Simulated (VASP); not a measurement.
# C: convergence, effective masses

C, Fd-3m (no. 227), 2 atoms in the cell. TB-mBJ, effective masses by finite differences; PAW potentials C (PBE set). VASP 6.6.1.

Wanted: masses at the band edges within 5 %; gap between the edges within 0.01 eV.

POSCAR:
```
C
1.0
    0.0000000000      1.7833700000      1.7833700000
    1.7833700000      0.0000000000      1.7833700000
    1.7833700000      1.7833700000      0.0000000000
C
2
Direct
    0.7500000000      0.7500000000      0.7500000000
    0.5000000000      0.5000000000      0.5000000000
```

The series start from Step in k (1/Å): 0.02; Cutoff ENCUT (eV): 500; k mesh: 10 × 10 × 10; SCF threshold EDIFF (eV): 1e-8. Each series keeps the choices made before it, and each single choice may use up half of a tolerance. Times cover all steps of a run.

## Step in k (1/Å)

| Step in k (1/Å) | Masses at the band edges, largest deviation | Gap between the edges (eV) | Time (s) |
|---|---|---|---|
| 0.1 | 2.3 % | 4.947 | 25 |
| 0.05 | 0.6 % | 4.947 | 25 |
| 0.02 | 0.09 % | 4.947 | 25 |
| 0.008 (reference) | 0 % | 4.947 | 25 |

Chosen: 0.1, the loosest value from which every tighter one stays within half of the tolerance.

## Cutoff ENCUT (eV)

| Cutoff ENCUT (eV) | Masses at the band edges, largest deviation | Gap between the edges (eV) | Time (s) |
|---|---|---|---|
| 300 | 2.3 % | 4.970 | 13 |
| 400 | 1 % | 4.942 | 16 |
| 500 | 0.89 % | 4.947 | 25 |
| 700 (reference) | 0 % | 4.951 | 35 |

Chosen: 500.

## k mesh

| k mesh | Masses at the band edges, largest deviation | Gap between the edges (eV) | Time (s) |
|---|---|---|---|
| 5 × 5 × 5 | 0.088 % | 4.954 | 17 |
| 7 × 7 × 7 | 0.0067 % | 4.948 | 18 |
| 10 × 10 × 10 | 0 % | 4.947 | 25 |
| 13 × 13 × 13 (reference) | 0 % | 4.947 | 32 |

Chosen: 7 × 7 × 7.

## SCF threshold EDIFF (eV)

| SCF threshold EDIFF (eV) | Masses at the band edges, largest deviation | Gap between the edges (eV) | Time (s) |
|---|---|---|---|
| 0.0001 | 0 % | 4.948 | 12 |
| 1e-6 | 0 % | 4.948 | 17 |
| 1e-8 (reference) | 0 % | 4.948 | 18 |

Chosen: 0.0001.

## All choices together

| Input | Masses at the band edges, largest deviation | Gap between the edges (eV) | Time (s) |
|---|---|---|---|
| program defaults, k points 0.5 per Å apart (naive) | 5.1 % | 4.942 | 3.6 |
| chosen settings | 2.4 % | 4.948 | 12 |
| reference settings throughout | 0 % | 4.951 | 47 |

The tolerance is met.

## The input

INCAR.step1:
```
SYSTEM = C
PREC = Accurate
ENCUT = 500
EDIFF = 1E-4
ISMEAR = 0
SIGMA = 0.02
LASPH = .TRUE.
LREAL = .FALSE.
ALGO = Normal
NELM = 120
LWAVE = .TRUE.
LCHARG = .FALSE.
NBANDS = 11
KPAR = 2
METAGGA = MBJ
```

INCAR.step2, as INCAR.step1 but for:
```
+ ISTART = 1
+ LORBIT = 10
```

INCAR.step3, as INCAR.step2 but for:
```
- LWAVE = .TRUE.
+ LWAVE = .FALSE.
```

KPOINTS:
```
Automatic mesh
0
Gamma
  7 7 7
  0 0 0
```

KPOINTS_OPT.step1:
```
path GXWKGLUWLK,UX
16
line-mode
reciprocal
 0.0000000000  0.0000000000  0.0000000000  G
 0.5000000000  0.0000000000  0.5000000000  X

 0.5000000000  0.0000000000  0.5000000000  X
 0.5000000000  0.2500000000  0.7500000000  W

 0.5000000000  0.2500000000  0.7500000000  W
 0.3750000000  0.3750000000  0.7500000000  K

 0.3750000000  0.3750000000  0.7500000000  K
 0.0000000000  0.0000000000  0.0000000000  G

 0.0000000000  0.0000000000  0.0000000000  G
[... 6 lines left out ...]
 0.5000000000  0.2500000000  0.7500000000  W

 0.5000000000  0.2500000000  0.7500000000  W
 0.5000000000  0.5000000000  0.5000000000  L

 0.5000000000  0.5000000000  0.5000000000  L
 0.3750000000  0.3750000000  0.7500000000  K

 0.6250000000  0.2500000000  0.6250000000  U
 0.5000000000  0.0000000000  0.5000000000  X
```

KPOINTS_OPT.step2:
```
band edges and their surroundings
46
Reciprocal
  0.0000000000   0.0000000000   0.0000000000 1
 -0.0000000000   0.0085149645   0.0085149645 1
  0.0000000000  -0.0085149645  -0.0085149645 1
  0.0085149645  -0.0000000000   0.0085149645 1
 -0.0085149645   0.0000000000  -0.0085149645 1
  0.0085149645   0.0085149645  -0.0000000000 1
 -0.0085149645  -0.0085149645   0.0000000000 1
  0.0085149645   0.0085149645   0.0170299291 1
 -0.0085149645   0.0085149645   0.0000000000 1
[... 30 lines left out ...]
  0.3666666700  -0.0085149645   0.3751816345 1
  0.3666666700   0.0085149645   0.3581517055 1
  0.3496367409  -0.0085149645   0.3581517055 1
  0.3726876592   0.0060209892   0.3787086483 1
  0.3606456808  -0.0060209892   0.3546246917 1
  0.3764989041   0.0098322341   0.3764989041 1
  0.3568344359  -0.0098322341   0.3568344359 1
```

KPOINTS_OPT.step3:
```
band edges and their surroundings
46
Reciprocal
  0.0000000000   0.0000000000   0.0000000000 1
 -0.0000000000   0.0283832151   0.0283832151 1
  0.0000000000  -0.0283832151  -0.0283832151 1
  0.0283832151  -0.0000000000   0.0283832151 1
 -0.0283832151   0.0000000000  -0.0283832151 1
  0.0283832151   0.0283832151  -0.0000000000 1
 -0.0283832151  -0.0283832151   0.0000000000 1
  0.0283832151   0.0283832151   0.0567664302 1
 -0.0283832151   0.0283832151  -0.0000000000 1
[... 30 lines left out ...]
  0.3663195645  -0.0283831865   0.3947027796 1
  0.3663195645   0.0283832437   0.3379363494 1
  0.3095531344  -0.0283831865   0.3379363494 1
  0.3863895284   0.0200699924   0.4064594923 1
  0.3462496007  -0.0200699353   0.3261796368 1
  0.3990936783   0.0327741423   0.3990936783 1
  0.3335454508  -0.0327740852   0.3335454508 1
```

Commands (each step's output is kept before the next begins):
```
cat potpaw_PBE.64/C/POTCAR > POTCAR
cp INCAR.step1 INCAR
cp KPOINTS_OPT.step1 KPOINTS_OPT
mpirun -np 2 vasp_std > vasp.out
cp INCAR.step2 INCAR
cp KPOINTS_OPT.step2 KPOINTS_OPT
mpirun -np 2 vasp_std > vasp.out
cp INCAR.step3 INCAR
cp KPOINTS_OPT.step3 KPOINTS_OPT
mpirun -np 2 vasp_std > vasp.out
```

Limits: very small steps in k measure the noise of the levels more than their curvature; spin-orbit coupling is left out, which splits the bands that meet at the valence top and changes their masses.

The chosen input took VASP 6.6.1 12 s on 2 cores (Intel Xeon 6975P-C (Granite Rapids)), a shared host.
